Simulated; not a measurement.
Computed with DFT PBE, scalar-relativistic, plane waves, PAW. All cells share a 420 eV cutoff and Γ-centred k meshes spaced at most about 0.3 Å⁻¹ (about 0.25 or finer for metals, 2π included). No spin polarisation in the final relaxations.

Temperature and zero-point effects are left out.

Two forms of Si₂Bi₂Te were relaxed alike.

A.

```
CELL_PARAMETERS angstrom
5.27787 0.00000 0.00000
-2.63894 4.57077 0.00000
0.00000 0.00000 5.79700
ATOMIC_POSITIONS crystal
Si 0.33333 0.66667 0.50000
Si 0.00000 0.00000 0.50000
Bi 0.66667 0.33333 0.50000
Bi 0.33333 0.66667 0.00000
Te 0.00000 0.00000 0.00000
```

B.

```
CELL_PARAMETERS angstrom
3.88990 0.00000 0.00000
-1.94495 3.36875 0.00000
0.00000 0.00000 10.14634
ATOMIC_POSITIONS crystal
Si 0.66667 0.33333 0.45174
Si 0.33333 0.66667 0.54826
Bi 0.66667 0.33333 0.77482
Bi 0.33333 0.66667 0.22518
Te 0.00000 0.00000 0.00000
```

Task: Which form is favoured at zero pressure, and by what margin per atom?

Result: B is lower, by 213 meV/atom. A has space group P-6m2 (No. 187), 28.0 Å³/atom and no gap on its mesh; B has space group P-3m1 (No. 164), 26.6 Å³/atom and no gap. Counting Si or Te atoms around Bi (for each partner element, those within 1.25 times its shortest distance or 1.15 times the sum of covalent radii, where it is the nearest in units of that sum or under 1.3; a slash parts the counts of unlike sites), A has Bi 5/6 and B has Bi 7. B holds Si–Si nets (shortest 2.45 Å); in A the shortest Si–Si distance is 3.05 Å. The denser one is the lower, and pressure would at first widen the difference. Even the lower one lies +0.23 eV/atom against the reference forms of the elements (uncorrected), so neither is stable at this level. Both come from invented guesses.

Spin–orbit coupling, which can matter for Bi and Te, is left out. Cells relaxed within their symmetry can be saddle points.

Run times: of two of the runs behind this (PBE cell relaxation; inputs of 5 atoms), the shorter took 3.5 min of wall time and the longer 4.1 min, on one thread of Intel Xeon at 2.5 GHz (Skylake/Cascade Lake). Launch command: `dft run input.yaml --threads 1 --pin off --max-ram 2560MiB --backend cpu --events-out ev --progress --plain --runs-dir out`. The hosts were shared with other jobs. The program was a development build.
